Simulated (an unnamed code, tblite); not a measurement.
KYSe$_{2}$: GFN2-xTB, run from Python

These are simulated results from tblite 0.8.0, not measurements. The cell was built from a prototype and was relaxed with r2SCAN in plane waves (unnamed code). It may be hypothetical. All runs are without spin polarisation.

Space group R-3m (No. 166), trigonal; conventional cell a = 4.200 Å, c = 22.831 Å, 29.07 Å³ an atom. K is surrounded by 6 Se at 3.30 Å; Y is surrounded by 6 Se at 2.89 Å; Se is surrounded by 3 Y at 2.89 Å and 3 K at 3.30 Å.

tblite solves periodic systems at the zone centre alone, so the script builds a cluster of 3×3×1 conventional cells (108 atoms), which folds in a coarse mesh of k points.

The script, run.py:

```python
import json
from ase import Atoms
from ase.build import make_supercell
from ase.units import Bohr, GPa, Hartree
from tblite.interface import Calculator

atoms = Atoms(['K', 'Y', 'Se', 'Se'],
              cell=[[2.100137, 1.212515, 7.610394], [-2.100137, 1.212515, 7.610394], [-0.0, -2.425029, 7.610394]],
              scaled_positions=[[1.0, -0.0, -0.0], [0.5, 0.5, 0.5], [0.235426, 0.235426, 0.235426], [0.764574, 0.764574, 0.764574]],
              pbc=True)
cluster = make_supercell(atoms, [[3, -3, 0], [0, 3, -3], [1, 1, 1]])
calc = Calculator('GFN2-xTB', cluster.numbers, cluster.positions / Bohr, lattice=cluster.cell[:] / Bohr, periodic=cluster.pbc)
calc.set('temperature', 0.02 / Hartree)
calc.set('max-iter', 150)
res = calc.singlepoint()
levels = res.get('orbital-energies') * Hartree
nv = round(res.get('orbital-occupations').sum() / 2)
cells = len(cluster) // len(atoms)
out = {'energy_per_cell': res.get('energy') * Hartree / cells, 'homo': levels[nv - 1], 'lumo': levels[nv],
       'stress': (-res.get('virial') * Hartree / cluster.get_volume() / GPa).tolist(), 'charges': res.get('charges')[:len(atoms)].tolist(), 'electrons': 2 * nv / cells}
json.dump(out, open('results.json', 'w'))
for key, value in out.items():
    print(key, value)
```

Command: `python run.py`.

The log:

```
------------------------------------------------------------
  cycle        total energy    energy error   density error
------------------------------------------------------------
      1     -215.1801969416  -2.1547377E+02   3.9595251E+00
      2     -216.3215655220  -1.1413686E+00   4.1032693E+00
      3     -221.0227718702  -4.7012063E+00   9.5463198E-01
      4     -217.8716487091   3.1511232E+00   7.9120902E-01
      5     -221.6142994405  -3.7426507E+00   1.5718286E-01
      6     -221.7610812283  -1.4678179E-01   5.9444036E-02
      7     -221.7653598677  -4.2786394E-03   2.6250995E-02
      8     -221.7694596042  -4.0997365E-03   2.6698979E-02
      9     -221.7715619631  -2.1023589E-03   2.7715003E-02
     10     -221.7729061943  -1.3442312E-03   1.7360951E-02
     11     -221.7735507293  -6.4453504E-04   8.8463046E-03
     12     -221.7737612290  -2.1049968E-04   5.2509858E-03
     13     -221.7738505505  -8.9321494E-05   3.5146155E-03
     14     -221.7738760441  -2.5493613E-05   2.4728696E-03
     15     -221.7738772576  -1.2135337E-06   1.8880703E-03
     16     -221.7738771284   1.2923576E-07   1.9487623E-03
     17     -221.7738770596   6.8801967E-08   1.1209076E-03
     18     -221.7738769370   1.2257092E-07   1.8736055E-04
     19     -221.7738771100  -1.7300508E-07   2.4079187E-04
     20     -221.7738771704  -6.0313965E-08   1.6370892E-04
     21     -221.7738771811  -1.0754974E-08   5.4895983E-05
     22     -221.7738771862  -5.0590074E-09   7.3487692E-05
     23     -221.7738771859   2.4903102E-10   7.8126626E-05
     24     -221.7738771911  -5.1925042E-09   6.3848658E-05
     25     -221.7738771883   2.7881413E-09   7.2109445E-05
     26     -221.7738771849   3.4247876E-09   7.6599599E-05
     27     -221.7738771961  -1.1220976E-08   2.7228265E-05
     28     -221.7738771989  -2.7601459E-09   1.4723697E-05
------------------------------------------------------------

energy_per_cell -223.5101697251574
homo -9.855840027939752
lumo -8.167562677121118
stress [[-1.403926776364677, -4.6419351711006765e-05, -2.978090699032191e-06], [-4.641935171105967e-05, -1.4039795824301105, -6.407223720326125e-06], [-2.9780906986533024e-06, -6.407223720404146e-06, -9.653458547370757]]
charges [1.1011529003558596, 0.40295774852889554, -0.7520765805986874, -0.7520465940169452]
electrons 16.0
```

The cycle table is in hartree for the whole cluster, and the lines after it are in eV (the energy for one cell). The printed stress is in GPa and positive in compression, and the pressure is its mean diagonal.

GFN2-xTB gives a gap of 1.69 eV. On the same cell, plane-wave PBE (unnamed code, 8×8×8 k points and the special points) gives a gap of 1.94 eV and r2SCAN a gap of 2.36 eV; on shared hosts these took about 17 and 43 core-seconds on the 4-atom cell. Semilocal gaps usually lie below measured ones. xTB was fitted to molecules, so gaps, charges and pressures of solids can be far off, and the gap also depends on the size of the cluster.

The same script was run on cells scaled at fixed shape and fractional coordinates:

```tsv
volume (Å³/atom)	energy (meV/atom)	pressure (GPa, positive in compression)	gap (eV)
25.58	-77.5	-2.84	1.80
27.33	-42.3	-3.62	1.75
29.07	0.0	-4.15	1.69
30.81	46.5	-4.44	1.27
32.56	95.6	-4.58	0.91
```

The minimum lies beyond the smallest of these volumes.

xTB was fitted mostly to molecules, and a small cluster samples few k points, so gaps, pressures and kinks along a curve can be far from a solid's.

Spin-orbit coupling is left out.
